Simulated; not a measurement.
# Sb₃Pd₃Au: from a trial structure to a relaxed crystal

Theory: DFT PBE, scalar-relativistic, plane waves, PAW. Cutoff 420 eV, Γ-centred k mesh, Gaussian smearing, no spin polarisation in the final step.

Sb₃Pd₃Au was placed on the sites of a reported Ca3PCl3 cell (Pm-3m, No. 221), with Au in place of P, Sb in place of Ca, Pd in place of Cl, at a guessed volume.

```xyz
7
Lattice="5.3462 0.0000 0.0000 0.0000 5.3462 0.0000 0.0000 0.0000 5.3462" Properties=species:S:1:pos:R:3 pbc="T T T"
Sb    2.6731    0.0000    0.0000
Sb    0.0000    2.6731    0.0000
Sb    0.0000    0.0000    2.6731
Pd    0.0000    2.6731    2.6731
Pd    2.6731    0.0000    2.6731
Pd    2.6731    2.6731    0.0000
Au    0.0000    0.0000    0.0000
```

Cell and atoms relax at zero pressure; the relaxation can't lower the symmetry of the start. After a coarse first stage the cell is made exact in the group found at 0.06 Å.

Formation energies are uncorrected and refer to the elements' standard structures at the same level.

Problem. Describe the relaxed structure.

Solution. It keeps Pm-3m (No. 221). Conventional cell: a = 5.510 Å. Around Sb lie 2 Au at 2.76 Å and 4 Pd at 2.76 Å; Pd has 4 Sb at 2.76 Å; around Au lie 6 Sb at 2.76 Å.

```
Sb Pd Au
1.0
     5.51034    0.00000    0.00000
     0.00000    5.51034    0.00000
     0.00000    0.00000    5.51034
Sb Pd Au
3 3 1
Direct
  0.50000 0.00000 0.00000
  0.00000 0.50000 0.00000
  0.00000 0.00000 0.50000
  0.00000 0.50000 0.50000
  0.50000 0.00000 0.50000
  0.50000 0.50000 0.00000
  0.00000 0.00000 0.00000
```

Problem. What are its volume, energy, density and gap?

Solution. The volume per atom is 23.90 Å³ and the density is 8.75 g/cm³. The energy over the elements is 0.07 eV/atom and the gap on the 8×8×8 mesh is 0 eV (a metal).

The final run used a 8×8×8 mesh on its 7-atom cell and 0.10 eV smearing. The k mesh leaves about 4 meV/atom of noise in metals. Spin–orbit coupling is left out. Symmetry constrained the relaxation, so the result can be a saddle point. The steps took of the order of 2.8 core-minutes in all.